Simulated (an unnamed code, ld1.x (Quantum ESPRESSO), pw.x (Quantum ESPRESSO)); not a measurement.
## iodine (I): does the PAW potential hold in the solid?

```json
{
 "Element": "iodine",
 "Generator": "ld1.x (Quantum ESPRESSO) 7.5",
 "Type": "PAW",
 "Functional": "PBE",
 "Relativity": "scalar-relativistic",
 "Frozen core": "[Kr] 4d10",
 "Valence charge": "7",
 "Reference configuration": "5s2 5p5",
 "Partial waves": "5s (bound): rcut 1.70, rcutus 2.05 bohr; 5s channel at 2.5 Ry: rcut 1.70, rcutus 2.05 bohr; 5p (bound): rcut 1.85, rcutus 2.10 bohr; 5p channel at 0.5 Ry: rcut 1.85, rcutus 2.10 bohr; 5d channel at 0.1 Ry: rcut 1.85, rcutus 2.00 bohr",
 "Local potential": "all-electron potential smoothed inside 1.50 bohr (lloc = -1)",
 "Core correction": "Bessel-smoothed model core, default radius (core density twice the valence density)",
 "Augmentation charge": "PSQ, inside the norm-conserving radii"
}
```

Crystal test: fcc I in pw.x 7.5, no spin, 11³ k-points, Fermi–Dirac smearing 0.01 Ry, cutoffs 40/320 Ry. The lattice is a test structure that the element need not adopt, and mesh and smearing are coarse.

pw.x input:

```
&control
  calculation='scf', prefix='x', pseudo_dir='./', outdir='./tmp', tstress=.true., disk_io='none'
/
&system
  ibrav=0, nat=1, ntyp=1, ecutwfc=40, ecutrho=320, nbnd=11,
  occupations='smearing', smearing='fd', degauss=0.01
/
&electrons
  conv_thr=1e-09, mixing_beta=0.4, electron_maxstep=70
/
ATOMIC_SPECIES
I 1.0 I.UPF
CELL_PARAMETERS angstrom
  0.00000000 2.61327042 2.61327042
  2.61327042 0.00000000 2.61327042
  2.61327042 2.61327042 0.00000000
ATOMIC_POSITIONS crystal
I 0.0000 0.0000 0.0000
K_POINTS automatic
11 11 11 0 0 0
```

```bash
pw.x < I.scf.in > I.scf.out
```

Question: How does the run end?

Answer: Failed: no self-consistency to 1e-9 Ry within 70 iterations. Note: ghost state, extra bound levels that the all-electron valence spectrum of the same l lacks: s at -61.1 eV. A true bound ghost makes a file unfit for plane-wave use. The log shows:

```
     number of electrons       =         7.00
     number of Kohn-Sham states=           11
     kinetic-energy cutoff     =      40.0000  Ry
     charge density cutoff     =     320.0000  Ry
     scf convergence threshold =      1.0E-09
     Exchange-correlation= SLA  PW   PBX  PBC
     number of k points=    56  Fermi-Dirac smearing, width (Ry)=  0.0100
     iteration #  1     ecut=    40.00 Ry     beta= 0.40
     negative rho (up, down):  3.210E-01 0.000E+00
     total energy              =    -376.28877243 Ry
     estimated scf accuracy    <      18.89583185 Ry
     iteration #  2     ecut=    40.00 Ry     beta= 0.40
     negative rho (up, down):  1.395E-01 0.000E+00
     total energy              =    -380.45948416 Ry
     estimated scf accuracy    <       3.43356122 Ry
     iteration #  3     ecut=    40.00 Ry     beta= 0.40
     negative rho (up, down):  3.134E-02 0.000E+00
     total energy              =    -380.08973417 Ry
     estimated scf accuracy    <       1.15204163 Ry
     iteration #  4     ecut=    40.00 Ry     beta= 0.40
     negative rho (up, down):  1.767E-04 0.000E+00
     total energy              =    -382.58691619 Ry
     estimated scf accuracy    <       5.93743132 Ry
     [... 62 iterations left out ...]
     iteration # 67     ecut=    40.00 Ry     beta= 0.40
     total energy              =    -380.40719562 Ry
     estimated scf accuracy    <       0.46905231 Ry
     iteration # 68     ecut=    40.00 Ry     beta= 0.40
     total energy              =    -380.35499114 Ry
     estimated scf accuracy    <       0.73684544 Ry
     iteration # 69     ecut=    40.00 Ry     beta= 0.40
     total energy              =    -380.39126993 Ry
     estimated scf accuracy    <       0.06823114 Ry
     iteration # 70     ecut=    40.00 Ry     beta= 0.40
     total energy              =    -380.39105973 Ry
     estimated scf accuracy    <       0.04269073 Ry
     convergence NOT achieved after  70 iterations: stopping
     Message from routine punch:
     Nothing written, as per user request (disk_io='none')
```
